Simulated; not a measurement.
Method: DFT PBE, scalar-relativistic, plane waves, PAW. Settings: cutoff 420 eV, Γ-centred meshes spaced at most about 0.3 Å⁻¹, and about 0.25 Å⁻¹ or finer for metals (2π included), Gaussian smearing. No spin polarisation.

The zero of energy is the elements' standard structures at the same level; no fitted shifts are applied.

Temperature and zero-point effects are left out. The comparison covers the computed candidates alone. Spin–orbit coupling, which can matter for Pt, is left out.

A search for Lu3Pt2 gave 4 distinct relaxed structures. Coordination counts all near atoms (those within 1.25 times the shortest distance at each site; a plus sign parts nearer from farther groups; a slash parts the counts of unlike sites). Cells relaxed within their symmetry can be saddle points.

Task: Which structure of Lu3Pt2 came out lowest?

Result: The one with space group P-3m1 (No. 164), reached from: Ga3Pt2 type (P-3m1). It has a = 4.785 Å, c = 5.911 Å, 23.4 Å³/atom, no gap on the mesh. Around Lu on a site of symmetry -3m lie 6 Pt at 2.95 Å and 6 Lu at 3.40 Å; Lu on a site of symmetry 3m is surrounded by 5 Pt at 2.89–3.03 Å and 6 Lu at 3.38–3.40 Å; Pt has 8 Lu at 2.89–3.03 Å and 3 Pt at 3.46 Å. Its energy over the elements is −1.07 eV/atom. Whether it is stable depends on the other phases of the system, which aren't compared here. An observed structure of this formula, if there is one, may be missing.

```cif
data_structure
_symmetry_space_group_name_H-M 'P-3m1'
_symmetry_Int_Tables_number 164
_cell_length_a 4.7849
_cell_length_b 4.7849
_cell_length_c 5.9114
_cell_angle_alpha 90.000
_cell_angle_beta 90.000
_cell_angle_gamma 120.000
_cell_volume 117.21
loop_
_atom_site_label
_atom_site_type_symbol
_atom_site_symmetry_multiplicity
_atom_site_Wyckoff_symbol
_atom_site_fract_x
_atom_site_fract_y
_atom_site_fract_z
_atom_site_occupancy
Lu1 Lu 1 a 0.00000 0.00000 0.00000 1
Lu2 Lu 2 d 0.33333 0.66667 0.66402 1
Pt1 Pt 2 d 0.33333 0.66667 0.17582 1
```

Task: How much higher is the R-3m structure with 26.8 Å³/atom and coordination Lu 2+4, Pt 5 (reached from: Br2Cl3 type (R-3m))?

Result: 0.88 eV/atom. It has no gap on its mesh.

Task: How much higher is the P-6m2 structure with 24.9 Å³/atom and coordination Lu 3/10, Pt 3/6+2 (reached from: Co3Ge2 type (P-6m2))?

Result: 0.44 eV/atom. It has no gap on its mesh.

Some types were kept out of the candidates beforehand, so the set may lack a known form.
